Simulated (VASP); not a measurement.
# LiBr in VASP 6.6.1, single-point calculation

INCAR

```
NBANDS = 12
NSW = 0
PREC = Accurate
ENCUT = 520
ISMEAR = 0
LREAL = .FALSE.
SIGMA = 0.01
IBRION = -1
LCHARG = .FALSE.
METAGGA = R2SCAN
ALGO = Normal
LWAVE = .FALSE.
LASPH = .TRUE.
IMIX = 1
AMIX = 0.1
NELM = 90
ISIF = 2
EDIFF = 1E-7
```

KPOINTS

```
KPOINTS created by Atomic Simulation Environment
0
Gamma
2 2 2
0 0 0
```

POSCAR

```
Li Br
 1.0000000000000000
     0.0000000000000000    2.7943563436000001    2.7943563436000001
     2.7943563436000001    0.0000000000000000    2.7943563436000001
     2.7943563436000001    2.7943563436000001    0.0000000000000000
 Li  Br
   1   1
Cartesian
  0.0000000000000000  0.0000000000000000  0.0000000000000000
  2.7943563436000001  2.7943563436000001  2.7943563436000001
```

The recommended PBE PAW datasets give the neutral cell 10 valence electrons.

Command

```
mpirun -np 1 vasp_std
```

Question: How does this run end, and what does it give?

Answer: It converged. Results: gap between bands v and c on the k mesh 5.59 eV; least direct gap on the k mesh 5.59 eV; pressure 2.6 GPa. Band v is the last that the valence electrons fill when counted band by band, and c is the next.

OSZICAR

```
N       E                     dE             d eps       ncg     rms          rms(c)
DAV:   1     0.275802493243E+02    0.27580E+02   -0.38130E+03    72   0.753E+02
DAV:   2    -0.177308332098E+02   -0.45311E+02   -0.42753E+02    84   0.137E+02
DAV:   3    -0.201845630396E+02   -0.24537E+01   -0.24481E+01   112   0.343E+01
DAV:   4    -0.202213650869E+02   -0.36802E-01   -0.36795E-01    96   0.409E+00
DAV:   5    -0.202215665304E+02   -0.20144E-03   -0.20144E-03   100   0.269E-01    0.204E+00
DAV:   6    -0.186457217750E+02    0.15758E+01   -0.24147E-01    80   0.382E+00    0.210E+00
DAV:   7    -0.186419069195E+02    0.38149E-02   -0.12533E-02    92   0.809E-01    0.191E+00
DAV:   8    -0.186315944668E+02    0.10312E-01   -0.63434E-03    84   0.438E-01    0.174E+00
DAV:   9    -0.186223942248E+02    0.92002E-02   -0.42743E-03    72   0.342E-01    0.158E+00
DAV:  10    -0.186151707935E+02    0.72234E-02   -0.30244E-03    76   0.285E-01    0.144E+00
...
DAV:  56    -0.185990338281E+02   -0.14985E-05   -0.17888E-07    76   0.444E-03    0.173E-02
DAV:  57    -0.185990349840E+02   -0.11560E-05   -0.14959E-07    72   0.406E-03    0.157E-02
DAV:  58    -0.185990358605E+02   -0.87644E-06   -0.12513E-07    72   0.372E-03    0.142E-02
DAV:  59    -0.185990365089E+02   -0.64842E-06   -0.10469E-07    72   0.340E-03    0.129E-02
DAV:  60    -0.185990369731E+02   -0.46417E-06   -0.87630E-08    76   0.311E-03    0.117E-02
DAV:  61    -0.185990372887E+02   -0.31559E-06   -0.73364E-08    72   0.285E-03    0.106E-02
DAV:  62    -0.185990374858E+02   -0.19715E-06   -0.61433E-08    72   0.261E-03    0.963E-03
DAV:  63    -0.185990375884E+02   -0.10262E-06   -0.51450E-08    72   0.239E-03    0.874E-03
DAV:  64    -0.185990376176E+02   -0.29135E-07   -0.43094E-08    72   0.218E-03
   1 F= -.18599038E+02 E0= -.18599038E+02  d E =-.126058E-60
```

Standard output (part)

```
POSCAR found type information on POSCAR LiBr
 POSCAR found :  2 types and       2 ions
 LDA part: xc-table for (None), standard interpolation
 POSCAR, INCAR and KPOINTS ok, starting setup
 WAVECAR not read
 entering main loop
```

These settings aren't sound, so the numbers aren't properties of the crystal.

On sound settings r²SCAN gives a gap of 5.67 eV on its mesh and a pressure of -1.8 GPa for the intended cell.

Cost: the VASP run behind this (2 atoms in its input) needed 35 s (wall time) on one MPI rank of Intel Xeon 6975P-C. The host was shared, so the time is rough.
